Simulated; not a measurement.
A series in volume per atom on BaO

Plane-wave density functional theory, PAW datasets, Gaussian smearing 0.05 eV: Kohn-Sham gaps of one periodic cell over its k-point mesh and, where one was run, its band path; band edges are those on the mesh. The results are calculated, by an electronic-structure code.

Cell of the first row (space group Pm-3m, No. 221):
```
cell vectors (Å)
   3.2314     0.0000     0.0000
   0.0000     3.2314     0.0000
   0.0000     0.0000     3.2314
atoms (fractions of the cell vectors)
Ba  0.00000  0.00000  0.00000
O   0.50000  0.50000  0.50000
```

Settings of every row: paw set soft_2; functional PBEsol; spin treatment none; moment partition spheres; spin axis none; wave cutoff 420 eV; k mesh 10x10x10; SCF start atoms; lower state search light; symmetry use detected.

Atom first moment, atom hubbard u: 0 on all atoms.

Limits: no spin-orbit coupling, which shifts bands and narrows gaps of heavy elements; semilocal functionals tend to give too small a gap; the cell comes from a prototype or a list of computed structures and needn't be the stable phase.

Limits of some rows: a gap on the mesh alone may be smaller or close between its points (row 6, 7).

| row | volume per atom (Å³) | band gap (eV) | direct gap (eV) |
| --- | --- | --- | --- |
| 1 | 16.871 | 1.705 | 1.705 |
| 2 | 17.222 | 1.729 | 1.729 |
| 3 | 17.545 | 1.749 | 1.749 |
| 4 | 17.574 | 1.75 | 1.75 |
| 5 | 17.615 | 1.753 | 1.753 |
| 6 | 17.664 | 1.756 | 1.756 |
| 7 | 17.787 | 1.763 | 1.763 |
| 8 | 17.925 | 1.77 | 1.77 |
| 9 | 18.276 | ? | ? |

Question: what band gap should row 9 give?

Worked fit of band gap. Take t = volume per atom − 18, in Å³. The shown rows have t = -1.129, -0.778, -0.455, -0.426, -0.385, -0.336, -0.213, -0.075. Least squares give band gap = 1.774 + 0.05134 × t − 0.00866 × t² eV; a straight line predicts inner rows, each left out in turn, worse (root mean square 0.00076 against 0.00037 eV). The rows lie off it by 0.000, 0.000, 0.000, -0.001, 0.000, 0.000, 0.000, 0.000. The withheld row has t = 0.276, so the fit gives 1.774 + 0.05134 × (0.276) − 0.00866 × (0.276)² = 1.788 eV.

The calculation gave 1.786 eV. The fit lies 0.002 eV (2.5 % of the column's range) above it; its largest miss of a shown row is 0.001 eV. This row lies beyond the range of the fit.

The other values of row 9: direct gap 1.786 eV.

Timing: 9 timed runs behind this (PBEsol single point; inputs of 2 atoms) took 0.71 to 1.1 s of wall time each (median 0.93 s), on 4 threads of Arm Neoverse V1 (where recorded). Some hosts were shared, so the times are rough. The program was a development build.
